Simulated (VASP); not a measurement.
# ZnO: options of its dispersion term

ZnO, P6_3/mmc (no. 194), 4 atoms in the cell. PBE with TS; PAW potentials Zn, O (PBE set). VASP 6.6.1.

Wanted: energy within 2 meV/atom; pressure within 0.1 GPa.

POSCAR:
```
ZnO
1.0
    3.2879671587      0.0000000000      0.0000000000
   -1.6439835793      2.8474630862      0.0000000000
    0.0000000000      0.0000000000      7.1304413500
Zn O
2 2
Direct
    0.0000000000      0.0000000000      0.2500000000
    0.0000000000      0.0000000000      0.7500000000
    0.6666666667      0.3333333333      0.7500000000
    0.3333333333      0.6666666667      0.2500000000
```

## Inputs of the Tkatchenko-Scheffler term

| Inputs of the Tkatchenko-Scheffler term | Energy less reference (meV/atom) | Pressure (GPa) | SCF iterations | Time (s) |
|---|---|---|---|---|
| default | 0.0 | -1.45 | 18 | 39 |
| VDW_RADIUS = 15 | 1.9 | -1.42 | 18 | 42 |
| VDW_RADIUS = 100 | 0.0 | -1.45 | 18 | 42 |
| VDW_SR = 0.9 | -17.2 | -1.39 | 18 | 44 |
| VDW_D = 15.0 | -7.9 | -1.41 | 18 | 42 |
| VDW_ALPHA = 40.000 5.400, VDW_C6AU = 284.000 15.600 | 0.0 | -1.45 | 18 | 41 |
| VDW_ALPHA = 40.000 5.400, VDW_C6AU = 312.400 17.160 | -13.6 | -1.60 | 18 | 45 |

Chosen: default; no other choice that stays within half of the tolerance saves 30 % of the time.

## The input

INCAR:
```
SYSTEM = ZnO
  PREC = Accurate
  ENCUT = 520
  EDIFF = 1E-7
  ISMEAR = 0
  SIGMA = 0.02
  LREAL = .False.
  LASPH = .True.
  ALGO = Normal
  NELM = 100
  ISIF = 2
  LWAVE = .False.
  LCHARG = .False.
  IVDW = 2
```

KPOINTS:
```
k-points
0
Gamma
  7 7 3
```

Commands:
```
cat potpaw_PBE.64/Zn/POTCAR potpaw_PBE.64/O/POTCAR > POTCAR
mpirun -np 1 vasp_std > vasp.out
```

Limits: the k mesh, the cutoff and the smearing weren't tested, and some of these options change the model, not its accuracy.

The chosen input took VASP 6.6.1 39 s on 1 core (Intel Xeon Platinum 8375C @ 2.90GHz (Ice Lake)), a shared host.
